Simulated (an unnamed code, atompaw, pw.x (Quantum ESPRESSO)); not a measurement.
# What a changed setting does to a pw.x run (fcc Mo)

Potential: PAW, atompaw 4.2.0.5, PBE; core [Ar] 3d10, reference 4s2 4p6 4d5 5s1 5p0; waves: 4s (bound): rc 2.05 bohr; 5s (bound): rc 1.75 bohr; 4p (bound): rc 2.10 bohr; 5p (bound, empty): rc 2.55 bohr; 4d (bound): rc 2.15 bohr; 4d channel at 0.2 Ry: rc 2.15 bohr; local part: troulliermartins scheme with l = 3 at -0.5 Ry, radius 1.95 bohr; core correction: smooth core density matched at 1.60 bohr; augmentation: besselshape compensation charge, radius 1.18 bohr; PAW radius 2.55 bohr; waves and projectors: custom rrkj gramschmidtortho.

The reference run (k-mesh 14³, cutoffs 50/500 Ry, Fermi–Dirac 0.01 Ry, mixing_beta 0.4, conv_thr 1e-9, no spin) gives -0.51 GPa at 16.027 Å³/atom, where all-electron LAPW gives 0.44 GPa. This run, with its own iteration cap, changes electron_maxstep to 2, a wrong or extreme entry chosen on purpose.

```
&control
  calculation='scf', prefix='x', pseudo_dir='./', outdir='./tmp', tstress=.true., disk_io='none'
/
&system
  ibrav=0, nat=1, ntyp=1, ecutwfc=50, ecutrho=500, nbnd=15,
  occupations='smearing', smearing='fd', degauss=0.01
/
&electrons
  conv_thr=1e-09, mixing_beta=0.4, electron_maxstep=2
/
ATOMIC_SPECIES
Mo 1.0 Mo.UPF
CELL_PARAMETERS angstrom
  0.00000000 2.00112437 2.00112437
  2.00112437 0.00000000 2.00112437
  2.00112437 2.00112437 0.00000000
ATOMIC_POSITIONS crystal
Mo 0.0000 0.0000 0.0000
K_POINTS automatic
14 14 14 0 0 0
```

```bash
pw.x < Mo.scf.in > Mo.scf.out
```

Problem. How does the run end?

Solution. It does not reach self-consistency within its iteration cap.

```
Message from routine setup:
     using ibrav=0 with symmetry is DISCOURAGED, use correct ibrav instead
     lattice parameter (alat)  =       5.3480  a.u.
     unit-cell volume          =     108.1556 (a.u.)^3
     number of electrons       =        14.00
     number of Kohn-Sham states=           15
     kinetic-energy cutoff     =      50.0000  Ry
     charge density cutoff     =     500.0000  Ry
     scf convergence threshold =      1.0E-09
     Exchange-correlation= SLA PW PBX PBC
     number of k points=   104  Fermi-Dirac smearing, width (Ry)=  0.0100
     iteration #  1     ecut=    50.00 Ry     beta= 0.40
     total energy              =    -363.34371698 Ry
     estimated scf accuracy    <       2.01770970 Ry
     iteration #  2     ecut=    50.00 Ry     beta= 0.40
     total energy              =    -363.67083026 Ry
     estimated scf accuracy    <       0.07839369 Ry
     convergence NOT achieved after   2 iterations: stopping
     Message from routine punch:
     Nothing written, as per user request (disk_io='none')
```

The run took about 3.9 s on one core of a shared host (Intel(R) Xeon(R) 6975P-C, 128 threads, 496 GiB, load 42).

The version of Quantum ESPRESSO was 7.5.
